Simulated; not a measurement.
Elements on the sites of an ideal hcp lattice, at a guessed lattice constant:

```
CELL_PARAMETERS angstrom
2.66410 -4.61435 0.00000
2.66410 4.61435 0.00000
0.00000 0.00000 8.52511
ATOMIC_POSITIONS crystal
Co 0.33333 0.16667 0.12500
Co 0.83333 0.16667 0.12500
Co 0.33333 0.66667 0.12500
Co 0.83333 0.66667 0.12500
Co 0.66667 0.33333 0.37500
Co 0.66667 0.33333 0.87500
Co 0.16667 0.33333 0.37500
Co 0.16667 0.83333 0.37500
Pd 0.33333 0.16667 0.62500
Pd 0.83333 0.16667 0.62500
Pd 0.33333 0.66667 0.62500
Pd 0.83333 0.66667 0.62500
Pd 0.16667 0.33333 0.87500
Pd 0.66667 0.83333 0.37500
Pd 0.66667 0.83333 0.87500
Pd 0.16667 0.83333 0.87500
```

Cell and atoms were relaxed without symmetry on coarser meshes and computed once more. All numbers below come from DFT PBE, scalar-relativistic, plane waves, PAW.

Settings: cutoff 420 eV, Γ-centred mesh 6×6×4 on the computed 16-atom cell, Gaussian smearing of 0.10 eV; collinear spin from starting moments 2.11 2.16 2.18 2.16 2.17 2.25 2.17 2.17 0.32 0.28 0.25 0.28 0.42 0.43 0.41 0.42 μB.

The relaxation ran on 3×3×2 (shifted) k points with a smearing of 0.1 eV, from sites shaken by 0.02 Å.

**Question.** What does the relaxation give?

**Answer.** A volume of 13.36 Å³/atom and no gap on the mesh. It lies 0.05 eV/atom above the elements' standard states (static lattices, no corrections for gases). The atoms leave their sites by 0.12 Å (root mean square) and 0.20 Å at most, and the cell stretches by up to 0.5 % at fixed volume. One magnetic start was tried.

```
Co Pd
1.0
     2.67423   -4.63476    0.00849
     2.67633    4.63597   -0.00005
     0.01350   -0.00789    8.62008
Co Pd
8 8
Direct
  0.34105 0.17031 0.13403
  0.83811 0.18234 0.12948
  0.31984 0.65968 0.13441
  0.83832 0.65511 0.12947
  0.67246 0.33585 0.35825
  0.67044 0.33483 0.89793
  0.16419 0.33506 0.35733
  0.16432 0.82855 0.35735
  0.32921 0.16425 0.60858
  0.82877 0.16675 0.62054
  0.32703 0.66317 0.61367
  0.82878 0.66126 0.62060
  0.17229 0.33480 0.88845
  0.67052 0.83482 0.35797
  0.66948 0.83430 0.89249
  0.17246 0.83701 0.88843
```

The final mesh leaves forces up to 0.10 eV/Å and stresses up to 0.7 GPa: the relaxation ran on a coarser mesh, so the cell's shape, its bonds and its energy belong partly to that mesh.

Cost: 2 runs of about 37 core-minutes in all (earlier runs that led there not counted), on Intel Xeon Platinum 8375C (Ice Lake) (shared hosts).